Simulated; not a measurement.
The calculation used DFT PBE, scalar-relativistic, plane waves, PAW. All cells share a 420 eV cutoff and Γ-centred k meshes spaced at most about 0.3 Å⁻¹ (about 0.25 or finer for metals, 2π included). No spin polarisation in the final relaxations.

These are static total energies at zero pressure. All come from trial cells, and lower structures may exist.

Question: These unrelaxed guesses for AlB3As4 are each relaxed within their symmetry. Order them by the energy at which they end, lowest first.
1.

```
CELL_PARAMETERS angstrom
3.61301 0.00000 0.00000
-1.80650 3.12896 0.00000
0.00000 0.00000 11.87573
ATOMIC_POSITIONS crystal
Al 0.33333 0.66667 0.00034
B 0.33333 0.66667 0.50034
B 0.66667 0.33333 0.25034
B 0.66667 0.33333 0.75034
As 0.33333 0.66667 0.18766
As 0.33333 0.66667 0.68766
As 0.66667 0.33333 0.43766
As 0.66667 0.33333 0.93766
```

2.

```
CELL_PARAMETERS angstrom
3.62072 0.00000 0.00000
0.00000 3.62072 5.12047
0.00000 -3.62072 5.12047
ATOMIC_POSITIONS crystal
Al 0.50000 0.00000 0.00000
B 0.00000 0.50000 0.00000
B 0.00000 0.00000 0.50000
B 0.50000 0.50000 0.50000
As 0.00000 0.62500 0.62500
As 0.00000 0.12500 0.12500
As 0.50000 0.12500 0.62500
As 0.50000 0.62500 0.12500
```

3.

```
CELL_PARAMETERS angstrom
3.62072 0.00000 0.00000
0.00000 3.62072 0.00000
0.00000 0.00000 10.24094
ATOMIC_POSITIONS crystal
Al 0.50000 0.50000 0.50000
B 0.00000 0.00000 0.75000
B 0.50000 0.50000 0.00000
B 0.00000 0.00000 0.25000
As 0.50000 0.00000 0.87500
As 0.00000 0.50000 0.12500
As 0.50000 0.00000 0.37500
As 0.00000 0.50000 0.62500
```

Answer: 3 (ends in P-4m2, 0 meV/atom), 1 (ends in P3m1, 39 meV/atom), 2 (ends in Amm2, 67 meV/atom).

With atoms moved at random, P-4m2 came back. Other cells relaxed within their symmetry can be saddle points. Some types were kept out of the candidates beforehand, so the set may lack a known form.

Timing: 3 of the runs behind this (PBE cell relaxation; inputs of 8 atoms) took 4.4 to 6.3 min of wall time each, on one thread of Intel Xeon at 2.5 GHz (Skylake/Cascade Lake). Launch command: `dft run input.yaml --threads 1 --pin off --max-ram 2560MiB --backend cpu --events-out ev --progress --plain --runs-dir out`. The hosts were shared with other jobs. The program was a development build.
